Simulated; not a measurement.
# TiAl$_{3}$N$_{4}$ (Pm-3m)

All numbers below come from DFT PBE, scalar-relativistic, plane waves, PAW.

Plane waves to 420 eV, a k mesh through Γ of 10×10×10 on the computed 8-atom cell and Gaussian smearing (0.10 eV); no spin polarisation.

The structure is relaxed at this level of theory with its symmetry kept, and needn't be the ground state of this composition.

```
Ti Al N
1.0
     4.13564    0.00000    0.00000
     0.00000    4.13564    0.00000
     0.00000    0.00000    4.13564
Ti Al N
1 3 4
Direct
  0.50000 0.50000 0.50000
  0.00000 0.00000 0.50000
  0.50000 0.00000 0.00000
  0.00000 0.50000 0.00000
  0.50000 0.50000 0.00000
  0.00000 0.50000 0.50000
  0.50000 0.00000 0.50000
  0.00000 0.00000 0.00000
```

(1) Formation energy from the elements' standard states (uncorrected)?

(2) Kohn–Sham band gap?

(3) Density of states at the Fermi level?

(4) Orbital (Löwdin) character within 0.5 eV of the Fermi level?

(5) Bader charge by site (e)?

A magnetic start lost its moments in a first run, so spin was left out; other magnetic orders weren't tried.

Answers

(1) -1.175 eV/atom.

(2) none (metal).

(3) 1.4 states/eV per cell.

(4) Ti 3d 81 %, N 2p 10 %, unprojected 5 %.

(5) Ti (1 in the cell) 1.80, Al (3 in the cell) 2.48, N (3 in the cell) -2.25, N (1 in the cell) -2.48.

Another cell of TiAl3N4 relaxed alike, in P4/mmm, lies 59 meV/atom lower, so this cell isn't the stable form at this level.

The cell was found from a structure generator's guess, not taken from experiment. Löwdin shares on free-atom orbitals overweight diffuse shells.

Wall-clock times with 8 atoms in the input, where recorded: PBE single point (2 runs), 2.4 to 56 s each; PBE cell relaxation (2 runs), 25 to 35 s each. They ran on one thread of AMD EPYC 9R45 (Zen 5). Launch command: `dft run input.yaml --threads 1 --pin off --max-ram 2560MiB --backend cpu --events-out ev --progress --plain --runs-dir out`. This isn't a like-for-like benchmark. The hosts were shared, so the times are rough. The program was a development build.
